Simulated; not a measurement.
The calculation used DFT PBE, scalar-relativistic, plane waves, PAW. All cells share a 420 eV cutoff and Γ-centred k meshes spaced at most about 0.3 Å⁻¹ (about 0.25 or finer for metals, 2π included). No spin polarisation.

These are static total energies at zero pressure.

Two relaxed structures of Al2Ga3Sb3:

A.

```
Al Ga Sb
1.0
     4.29839    0.00000    0.00000
     0.00000    4.29839    0.00000
     0.00000    0.00000   12.63332
Al Ga Sb
2 3 3
Direct
  0.50000 0.00000 0.87376
  0.00000 0.50000 0.12624
  0.00000 0.50000 0.61994
  0.00000 0.00000 0.50000
  0.50000 0.00000 0.38006
  0.50000 0.50000 0.25296
  0.50000 0.50000 0.74704
  0.00000 0.00000 0.00000
```

B.

```
Al Ga Sb
1.0
     7.76637    0.00000    0.00000
    -3.88319    6.72588    0.00000
     0.00000    0.00000    3.50484
Al Ga Sb
2 3 3
Direct
  0.33333 0.66667 0.00000
  0.66667 0.33333 0.00000
  0.78042 0.00000 0.00000
  0.21958 0.21958 0.00000
  0.00000 0.78042 0.00000
  0.40372 0.00000 0.50000
  0.59628 0.59628 0.50000
  0.00000 0.40372 0.50000
```

Question: Which is lower in energy, and by how much?

Answer: A is lower, by 148 meV/atom. A has space group P-4m2 (No. 115), 29.2 Å³/atom and no gap on its mesh; B has space group P-62m (No. 189), 22.9 Å³/atom and no gap. Counting Sb atoms around Al and Ga (those within 1.25 times the shortest such distance or 1.15 times the sum of covalent radii, 1.27 where that leaves under three; the shortest distance is added where it exceeds 1.18 times the sum of covalent radii; a slash parts the counts of unlike sites), A has Al 4, Ga 2/8 from 4.4 Å and B has Al 6, Ga 6 from 3.2 Å. The lower one is the more open, so pressure narrows the difference. Both come from invented guesses.

These runs have no spin–orbit coupling, which can matter for Sb. Cells relaxed within their symmetry can be saddle points.
